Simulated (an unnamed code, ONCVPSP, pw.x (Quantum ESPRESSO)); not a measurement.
pw.x on bcc O: one setting changed

Potential: optimised norm-conserving Vanderbilt (ONCV), ONCVPSP 4.0.1.1 (patched build), LDA (Perdew-Wang 92); core [He], reference 2s2 2p3; waves: 2s: rc 0.65 bohr, ncon 3, nbas 7, qcut 10.7 1/bohr, 2 projectors, debl 1.8 Ha; 2p: rc 1.70 bohr, ncon 4, nbas 7, qcut 8.6 1/bohr, 3 projectors, debl 3.2 Ha; d scattering state at 0.42 Ha: rc 1.70 bohr, ncon 4, nbas 7, qcut 5.8 1/bohr, 2 projectors, debl 0.6 Ha; local part: polynomial inside 0.65 bohr (lpopt 5, dvloc0 0 Ha); core correction: Teter function fitted to the true core (icmod 2), fcfact 0.55.

The reference run (k-mesh 18³, cutoffs 130/520 Ry, Fermi–Dirac 0.01 Ry, mixing_beta 0.4, conv_thr 1e-9, no spin) gives -0.42 GPa at 7.008 Å³/atom, where all-electron LAPW gives 1.25 GPa. This run, with its own iteration cap, changes k-mesh points per axis to 1, a wrong or extreme entry chosen on purpose.

```
&control
  calculation='scf', prefix='x', pseudo_dir='./', outdir='./tmp', tstress=.true., disk_io='none'
/
&system
  ibrav=0, nat=1, ntyp=1, ecutwfc=130, ecutrho=520, nbnd=10,
  occupations='smearing', smearing='fd', degauss=0.01
/
&electrons
  conv_thr=1e-09, mixing_beta=0.4, electron_maxstep=70
/
ATOMIC_SPECIES
O 1.0 O.UPF
CELL_PARAMETERS angstrom
  -1.20553003 1.20553003 1.20553003
  1.20553003 -1.20553003 1.20553003
  1.20553003 1.20553003 -1.20553003
ATOMIC_POSITIONS crystal
O 0.0000 0.0000 0.0000
K_POINTS automatic
1 1 1 0 0 0
```

```bash
pw.x < O.scf.in > O.scf.out
```

Problem. How does the run end?

Solution. It converges in 12 iterations; the free energy moves by +11.93 eV/atom and the pressure by +301.02 GPa. The result is not a property of the crystal.

```
Message from routine setup:
     using ibrav=0 with symmetry is DISCOURAGED, use correct ibrav instead
     lattice parameter (alat)  =       3.9458  a.u.
     unit-cell volume          =      47.2923 (a.u.)^3
     number of electrons       =         6.00
     number of Kohn-Sham states=           10
     kinetic-energy cutoff     =     130.0000  Ry
     charge density cutoff     =     520.0000  Ry
     scf convergence threshold =      1.0E-09
     Exchange-correlation= SLA  PW   NOGX NOGC
     number of k points=     1  Fermi-Dirac smearing, width (Ry)=  0.0100
     iteration #  1     ecut=   130.00 Ry     beta= 0.40
     total energy              =     -31.98851585 Ry
     estimated scf accuracy    <       0.00503271 Ry
     iteration #  2     ecut=   130.00 Ry     beta= 0.40
     total energy              =     -31.98837394 Ry
     estimated scf accuracy    <       0.00110064 Ry
     iteration #  3     ecut=   130.00 Ry     beta= 0.40
     total energy              =     -31.98856583 Ry
     estimated scf accuracy    <       0.00002575 Ry
     iteration #  4     ecut=   130.00 Ry     beta= 0.40
     total energy              =     -31.98856904 Ry
     estimated scf accuracy    <       0.00000290 Ry
     iteration #  5     ecut=   130.00 Ry     beta= 0.40
     total energy              =     -31.98856936 Ry
     estimated scf accuracy    <       0.00000002 Ry
     iteration #  6     ecut=   130.00 Ry     beta= 0.40
     total energy              =     -31.98856943 Ry
     estimated scf accuracy    <       0.00000001 Ry
     iteration #  7     ecut=   130.00 Ry     beta= 0.40
     total energy              =     -31.98856945 Ry
     estimated scf accuracy    <       0.00000003 Ry
     iteration #  8     ecut=   130.00 Ry     beta= 0.40
     total energy              =     -31.98856944 Ry
     estimated scf accuracy    <       0.00000010 Ry
     iteration #  9     ecut=   130.00 Ry     beta= 0.40
     total energy              =     -31.98856943 Ry
     estimated scf accuracy    <       0.00000004 Ry
     iteration # 10     ecut=   130.00 Ry     beta= 0.40
     total energy              =     -31.98856943 Ry
     estimated scf accuracy    <       0.00000002 Ry
     iteration # 11     ecut=   130.00 Ry     beta= 0.40
     total energy              =     -31.98856942 Ry
     estimated scf accuracy    <       0.00000002 Ry
     iteration # 12     ecut=   130.00 Ry     beta= 0.40
     the Fermi energy is    11.8479 ev
!    total energy              =     -31.98856942 Ry
     estimated scf accuracy    <          6.5E-10 Ry
     smearing contrib. (-TS)   =      -0.03819085 Ry
     The total energy is F=E-TS. E is the sum of the following terms:
     one-electron contribution =       0.06092282 Ry
     hartree contribution      =       5.27422016 Ry
     xc contribution           =      -8.53104140 Ry
     ewald contribution        =     -28.75448015 Ry
     convergence has been achieved in  12 iterations
          total   stress  (Ry/bohr**3)                   (kbar)     P=     3006.00
     Message from routine punch:
     Nothing written, as per user request (disk_io='none')
```

The run took about 0.8 s on one core of a shared host (Neoverse-N1, 64 threads, 124 GiB, load 56).

Quantum ESPRESSO was version 7.5.
